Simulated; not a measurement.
A crystal relaxed with r2SCAN in a PAW code has space group Pmc2_1 (No. 26) and a = 3.323 Å, b = 5.904 Å, c = 4.951 Å.

| atom | site | x | y | z |
| --- | --- | --- | --- | --- |
| Xx | 2a | 0.0000 | 0.3403 | 0.0071 |
| Sc | 2b | 0.5000 | 0.8245 | 0.0258 |
| N | 2a | 0.0000 | 0.3593 | 0.6272 |
| N | 2b | 0.5000 | 0.8169 | 0.5899 |

r2SCAN gives a direct gap of 3.42 eV at S. With HSE06 the valence top lies at S and the conduction bottom at Γ, 4.23 eV higher; the smallest vertical gap, at S, is 4.27 eV. PBE gives a direct gap of 2.97 eV at S. Meshes: r2SCAN 8×4×6, HSE06 4×4×4, PBE 8×4×6. r2SCAN's ε∞ is 5.4, 5.2 and 5.6 along x, y and z.

Problem. Which element is Xx?
A. B
B. In
C. Al
D. Tl

Solution. C. Xx is Al: ScAlN₂ as one 8-atom ordering (Pmc2_1) on the wurtzite lattice. Al has 4 N at 1.87–1.95 Å; Sc has 4 N at 2.05–2.16 Å; N has 2 Al at 1.87–1.88 Å and 2 Sc at 2.05 Å; N has 2 Al at 1.95 Å and 2 Sc at 2.14–2.16 Å.

The cell comes from a prototype generator: it can be a known phase or a hypothetical one. Spin polarisation is off.

The meshes of the hybrids are coarse, so their gaps aren't converged to the digits shown.

Run times: 7 timed runs behind this (inputs of 8 atoms) took 6.3 to 81 s of wall time each (median 48 s), on 4 threads of Intel Xeon Platinum 8488C (Sapphire Rapids). For example: PBE band structure, 6.3 s; HSE06 single point, 81 s. This isn't a like-for-like benchmark. The hosts were shared, so the times are rough. The program was a development build.
